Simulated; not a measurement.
**Zn₃CdTe₄ (Pmm2) at 2 levels of theory**

One geometry, relaxed with PBE; plane waves with PAW potentials, scalar-relativistic. No spin polarisation. Gaps are the least over mesh and band path; pressure is positive in compression.

```xyz
8
Lattice="4.4381 0.0000 0.0000 0.0000 8.8985 0.0000 0.0000 0.0000 6.2938" Properties=species:S:1:pos:R:3 pbc="T T T"
Zn    0.0000    6.7468    0.0019
Zn    2.2190    0.0000    3.1525
Zn    0.0000    2.1517    0.0019
Cd    2.2190    4.4493    3.1519
Te    2.2190    6.7805    4.7800
Te    0.0000    0.0000    1.6211
Te    2.2190    2.1180    4.7800
Te    0.0000    4.4493    1.3921
```

```
level  cutoff (eV)  k mesh  gap (eV)  pressure (GPa)
  PBE          420   6×4×6      0.87             0.0
```

Problem. What comes out on the same cell with LDA?

Solution.
```
level  cutoff (eV)  k mesh  gap (eV)  pressure (GPa)
  LDA          420   6×4×6      0.63            -3.9
```

Spin-orbit coupling matters for the bands of heavy elements and is left out.

The structure comes from a generated guess; another structure or a mixture of phases may lie lower.

Wall-clock times with 8 atoms in the input, where recorded: PBE cell relaxation, 3.6 min; PBE single point, 5.1 min; LDA single point, 5.1 min. They ran on one thread of Intel Xeon 6975P-C (Granite Rapids). This isn't a like-for-like benchmark. The hosts were shared with other jobs. The program was a development build.
